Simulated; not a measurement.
Method: DFT PBE, scalar-relativistic, plane waves, PAW. All cells share a 420 eV cutoff and Γ-centred k meshes spaced about 0.3 Å⁻¹ or finer (0.25 for metals, 2π included). Collinear spin in cells that started with moments and kept them past the coarse steps, no spin elsewhere.

Temperature and zero-point effects are left out. All come from trial cells, and lower structures may exist.

**Question.** These unrelaxed guesses for Ti2Te2S are each relaxed within their symmetry. Order them by the energy at which they end, lowest first.
A.

```
CELL_PARAMETERS angstrom
-1.90000 2.66500 5.70000
1.90000 -2.66500 5.70000
1.90000 2.66500 -5.70000
ATOMIC_POSITIONS crystal
Ti 0.33330 0.33330 0.00000
Ti 0.66670 0.66670 0.00000
Te 0.83330 0.33330 0.50000
Te 0.16670 0.66670 0.50000
S 0.50000 0.00000 0.50000
```

B.

```
CELL_PARAMETERS angstrom
1.85000 1.06810 9.73333
-1.85000 1.06810 9.73333
0.00000 -2.13620 9.73333
ATOMIC_POSITIONS crystal
Ti 0.62200 0.62200 0.62200
Ti 0.37800 0.37800 0.37800
Te 0.10450 0.10450 0.10450
Te 0.89550 0.89550 0.89550
S 0.00000 0.00000 0.00000
```

C.

```
CELL_PARAMETERS angstrom
3.70000 0.00000 0.00000
-1.85000 3.20429 0.00000
0.00000 0.00000 9.73000
ATOMIC_POSITIONS crystal
Ti 0.66667 0.33333 0.86600
Ti 0.33333 0.66667 0.13400
Te 0.33333 0.66667 0.68700
Te 0.66667 0.33333 0.31300
S 0.00000 0.00000 0.00000
```

**Answer.** C (ends in P-3m1, 0 meV/atom), B (ends in R-3m, 92 meV/atom), A (ends in Immm, 125 meV/atom).

Weakly bound directions are ill-defined at this level, which has no dispersion term (P-3m1, R-3m), and this can change margins and order among such cells. Spin–orbit coupling, which can matter for Te, is left out. Another magnetic order may lie lower. With atoms moved at random, P-3m1 came back. Without a clear test, and held by symmetry: R-3m and Immm. Some structure types and database cells were kept out of the candidates from the start, so a known form may be missing.

Timing: 6 of the runs behind this (PBE cell relaxation; inputs of 5 atoms) took 76 s to 16 min of wall time each (median 4 min), on one thread of Intel Xeon at 2.5 GHz (Skylake/Cascade Lake). Launch command: `dft run input.yaml --threads 1 --pin off --max-ram 2560MiB --backend cpu --events-out ev --progress --plain --runs-dir out`. The hosts were shared, so the times are rough. The program was a development build.
